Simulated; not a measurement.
BaO (CsCl type), relaxed with r2SCAN. Space group Pm-3m (No. 221), cubic; conventional cell a = 3.319 Å, 18.28 Å³ an atom. Around Ba lie 8 O at 2.87 Å; around O lie 8 Ba at 2.87 Å.

The axes x, y and z are those of this cell:
```xyz
2
Lattice="3.3189 0.0000 0.0000 0.0000 3.3189 0.0000 0.0000 0.0000 3.3189" Properties=species:S:1:pos:R:3 pbc="T T T"
Ba    0.0000    0.0000    0.0000
O     1.6595    1.6595    1.6595
```

Unstrained: With PBE the gap is 1.858 eV and direct, at Γ. With r2SCAN the gap is 2.275 eV and direct, at Γ. With HSE06 the gap is 3.175 eV and direct, at Γ. Meshes: PBE 8×8×8, r2SCAN 8×8×8, HSE06 6×6×6. Strains are changes of length per length. After each strain the atoms were relaxed again with r2SCAN within the symmetry that the strain leaves, so tilts or polar shifts that break it weren't tested; points keep the names that they have in the unstrained zone. The calculation is spin-unpolarised, and the structure need not be a phase that has been made.

Q: Estimate what uniaxial +5.44 % along [111], other directions held does to the gap.

A: PBE: the gap goes from 1.858 to 1.899 eV (+0.041 eV); with r2SCAN the top three valence levels at Γ, degenerate before, become 2+1 from the top over 61 meV. r2SCAN: the gap goes from 2.275 to 2.303 eV (+0.028 eV). HSE06: the gap goes from 3.175 to 3.212 eV (+0.037 eV). The r2SCAN energy rises by 11.1 meV an atom.

Q: One strain changed the r2SCAN stress by xx +0.13, yy +0.13, zz +4.44 GPa (compression positive) and the gap by -0.071 eV (PBE), -0.066 eV (r2SCAN), -0.061 eV (HSE06). Which kind of strain was it, and roughly how large?

A: Uniaxial -1.71 % along z, other directions held. The pattern of the stress gives the kind; the size needs the stiffness, so it is an estimate.

Q: Estimate what isotropic -4.32 % on every length does to the gap.

A: PBE: the gap goes from 1.858 to 1.716 eV (-0.142 eV). r2SCAN: the gap goes from 2.275 to 2.164 eV (-0.111 eV). HSE06: the gap goes from 3.175 to 3.046 eV (-0.129 eV). The r2SCAN energy rises by 97.4 meV an atom.

Spin-orbit coupling is left out.

The meshes of the hybrids are coarse, so their gaps aren't converged to the digits shown.

The splittings at Γ are without spin-orbit coupling, which regroups them where it is of like size or larger.

Cost: 15 timed runs behind this (inputs of 2 atoms) needed 1.1 s to 2.5 min of wall time each (median 6.6 s), on 2 to 4 threads of Arm Neoverse N1 (where recorded). Of these: PBE single point (3 runs), 1.1 to 1.7 s each on 4 threads; r2SCAN single point (4 runs), 2.1 to 6.6 s each on 2 to 4 threads; PBE band structure, 4.6 s on 2 threads; PBE relaxation, 20 s on 2 threads; r2SCAN relaxation, 24 s on 2 threads; HSE06 single point (4 runs), 37 s to 2.5 min each on 2 to 4 threads. The times give a sense of scale, and aren't a controlled comparison. Some hosts were shared with other jobs. The program was a development build.
